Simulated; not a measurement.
## Property card for In3Ga2N5

Level of theory: DFT PBE, scalar-relativistic, plane waves, PAW.

Settings: cutoff 420 eV, Γ-centred mesh 16×16×16 on the computed 10-atom cell, Gaussian smearing of 0.10 eV; no spin polarisation.

The structure is relaxed at this level of theory with its symmetry kept, and needn't be the ground state of this composition.

```yaml
crystal:
  lattice:
    - [-1.61678, 1.61678, 11.36565]
    - [1.61678, -1.61678, 11.36565]
    - [1.61678, 1.61678, -11.36565]
  atoms:
    - { symbol: In, position: [0.00000, 0.00000, 0.00000] }
    - { symbol: In, position: [0.19669, 0.19669, 0.00000] }
    - { symbol: In, position: [0.80331, 0.80331, 0.00000] }
    - { symbol: Ga, position: [0.59821, 0.59821, 0.00000] }
    - { symbol: Ga, position: [0.40179, 0.40179, 0.00000] }
    - { symbol: N, position: [0.90150, 0.90150, 0.00000] }
    - { symbol: N, position: [0.50000, 0.50000, 0.00000] }
    - { symbol: N, position: [0.09850, 0.09850, 0.00000] }
    - { symbol: N, position: [0.69431, 0.69431, 0.00000] }
    - { symbol: N, position: [0.30569, 0.30569, 0.00000] }
```

| Property | Result |
| --- | --- |
| Space group | I4/mmm (No. 139) |
| Volume per atom | 11.88 Å³ |
| Formation energy from the elements' standard states (uncorrected) | +0.303 eV/atom |
| Kohn–Sham band gap | none (metal) |
| Density of states at the Fermi level | 0.2 states/eV per cell |
| Orbital (Löwdin) character within 0.5 eV of the Fermi level | N 2p 87 % |
| Bader charge by site (e) | In (1 in the cell) 1.61, In (2 in the cell) 1.57, Ga (2 in the cell) 1.48, N (2 in the cell) -1.54, N (1 in the cell) -1.55, N (2 in the cell) -1.54 |

The cell was found from a structure generator's guess, not taken from experiment. Löwdin shares on free-atom orbitals overweight diffuse shells.

Wall time of the runs with 10 atoms in the input, where recorded: PBE single point, 3 min; PBE cell relaxation, 3.5 min. They ran on 4 threads of Arm Neoverse V1. Launch command: `dft run input.yaml --threads 4 --pin off --max-ram 8192MiB --backend cpu --events-out ev --progress --plain --runs-dir out`. Each time covers all that its run computed. The hosts were shared, and the program was a development build.
